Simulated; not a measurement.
MgBr₂: a layer's gap in an electric field

A free-standing slab of MgBr₂, 3 atoms in a cell of 3.724 × 3.724 Å, 3.34 Å thick (1H type), built from a prototype, its stability not tested in these runs. The program: PBE+D3(BJ), PAW, 420 eV, 9×9×1 mesh. A field x is applied in the vacuum along the normal, atoms held; the gap is the least over mesh and band path.

| x (V/Å) | gap y (eV) |
| --- | --- |
| -0.20 | 3.815 |
| 0.10 | 3.826 |
| 0.20 | 3.815 |
| 0.35 | ? |

Fit y = E0 + c1 x + c2 x² to the other rows, say what c1 and c2 tell, and predict the missing gap.

As many rows as coefficients, so the curve passes through them. y = 3.8297 + 0 x − 0.36667 x². The linear term is near zero, as for a layer whose two sides are alike; the quadratic term, -0.37 eV per (V/Å)², is the second-order Stark shift of the two edges, less one from the other; with three rows at these digits it is good to about 0.03. At x = 0.35 the fit asked for gives 3.785 eV. The run gave 3.785 eV, the same to the digits shown. The form still works here, 37 % of the fitted range beyond its end.

Spin-orbit coupling is left out; it would lift a valence top of Br p states by 0.1 to 0.15 eV. Semilocal functionals give gaps under the measured ones; changes of the gap mostly carry over better.

Run times: 4 timed runs behind this (PBE+D3(BJ) single point; inputs of 3 atoms) needed 13 to 14 s of wall time each, on one thread (processor not recorded). The program was a development build.
